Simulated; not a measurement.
Computed with DFT PBE, scalar-relativistic, plane waves, PAW. Settings: cutoff 420 eV, Γ-centred meshes spaced at most about 0.3 Å⁻¹, and about 0.25 Å⁻¹ or finer for metals (2π included), Gaussian smearing. No spin polarisation.

Temperature and zero-point effects are left out.

Two relaxed structures of TiGe4:

A.

```
Ti Ge
1.0
     3.56762    0.00000    0.00000
     0.00000    3.56762    0.00000
     0.00000    0.00000    7.66889
Ti Ge
1 4
Cartesian
  0.0000 0.0000 3.8344
  0.0000 0.0000 0.0000
  1.7838 1.7838 2.5680
  1.7838 1.7838 5.1009
  1.7838 1.7838 0.0000
```

B.

```
Ti Ge
1.0
    -2.94071    2.94071    2.94071
     2.94071   -2.94071    2.94071
     2.94071    2.94071   -2.94071
Ti Ge
1 4
Direct
  0.00000 0.00000 0.00000
  0.50000 0.50000 0.50000
  0.50000 0.00000 0.00000
  0.00000 0.00000 0.50000
  0.00000 0.50000 0.00000
```

Task: Which would you expect to be lower, and how large is the difference?

Result: B is lower, by 240 meV/atom. A has space group P4/mmm (No. 123), 19.5 Å³/atom and no gap on its mesh; B has space group Im-3m (No. 229), 20.3 Å³/atom and no gap. Counting Ge atoms around Ti (those within 1.25 times the shortest such distance or 1.15 times the sum of covalent radii, 1.27 where that leaves under three), A and B both have Ti 8. A holds Ge–Ge bonds in all directions (shortest 2.52 Å); in B the shortest Ge–Ge distance is 2.94 Å, near bonding range too. The lower one is the more open, so pressure narrows the difference. Both come from invented guesses.

Cells relaxed within their symmetry can be saddle points.
